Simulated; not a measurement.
Method: DFT PBE, scalar-relativistic, plane waves, PAW. Settings: cutoff 420 eV, Γ-centred meshes spaced at most about 0.3 Å⁻¹, and about 0.25 Å⁻¹ or finer for metals (2π included), Gaussian smearing. No spin polarisation.

Each guess is relaxed in cell and atoms at zero pressure, on a coarse mesh first where it starts far from rest and then on a converged one. The steps can't lower the symmetry of the start, but it can rise. Energies are static (0 K, no zero-point motion).

Two unrelaxed guesses for Si2SnSe2:

A.

```cif
data_structure
_symmetry_space_group_name_H-M 'P4/mmm'
_symmetry_Int_Tables_number 123
_cell_length_a 4.0320
_cell_length_b 4.0320
_cell_length_c 7.4127
_cell_angle_alpha 90.000
_cell_angle_beta 90.000
_cell_angle_gamma 90.000
_cell_volume 120.51
loop_
_atom_site_label
_atom_site_type_symbol
_atom_site_symmetry_multiplicity
_atom_site_Wyckoff_symbol
_atom_site_fract_x
_atom_site_fract_y
_atom_site_fract_z
_atom_site_occupancy
Si1 Si 2 e 0.00000 0.50000 0.50000 1
Sn1 Sn 1 b 0.00000 0.00000 0.50000 1
Se1 Se 2 g 0.00000 0.00000 0.24564 1
```

B.

```cif
data_structure
_symmetry_space_group_name_H-M 'Cmmm'
_symmetry_Int_Tables_number 65
_cell_length_a 8.5291
_cell_length_b 8.6446
_cell_length_c 4.1292
_cell_angle_alpha 90.000
_cell_angle_beta 90.000
_cell_angle_gamma 90.000
_cell_volume 304.45
loop_
_atom_site_label
_atom_site_type_symbol
_atom_site_symmetry_multiplicity
_atom_site_Wyckoff_symbol
_atom_site_fract_x
_atom_site_fract_y
_atom_site_fract_z
_atom_site_occupancy
Si1 Si 4 i 0.50000 0.75000 0.00000 1
Sn1 Sn 2 a 0.00000 0.00000 0.00000 1
Se1 Se 4 h 0.22600 0.00000 0.50000 1
```

Question: Which guess leads to the lower structure, and by how much?

Answer: B ends lower, by 0.92 eV/atom. A: P4/mmm at 24.1 Å³/atom → P4/mmm at 43.8 Å³/atom; B: Cmmm at 30.4 Å³/atom → Cmmm at 25.5 Å³/atom. The shortest distance is 2.42 Å (Se–Se) in the end of A and 2.29 Å (Si–Si) in the end of B. The end of A holds Se–Se pairs (shortest 2.42 Å); the end of B holds Si–Si pairs (shortest 2.29 Å). End of A. Conventional cell: a = 5.273 Å, c = 7.879 Å. Around Si lie 2 Sn at 2.64 Å; Sn has 4 Si at 2.64 Å and 2 Se at 2.73 Å; around Se lie 1 Se at 2.42 Å and 1 Sn at 2.73 Å. End of B. Conventional cell: a = 8.021 Å, b = 8.337 Å, c = 3.809 Å. Si is surrounded by 1 Si at 2.29 Å, 4 Se at 2.81 Å and 1 Sn at 3.03 Å; Sn has 4 Se at 2.98 Å and 2 Si at 3.03 Å; around Se lie 4 Si at 2.81 Å and 2 Sn at 2.98 Å.

Ends held by symmetry can be saddle points. Neither end is the lowest form computed: that has space group P-3m1 (No. 164) and lies 0.38 eV/atom below the better end. Even the lowest of the cells shown lies +0.21 eV/atom against the elements. Some structure types and database cells were kept out of the candidates from the start, so a known form may be missing.
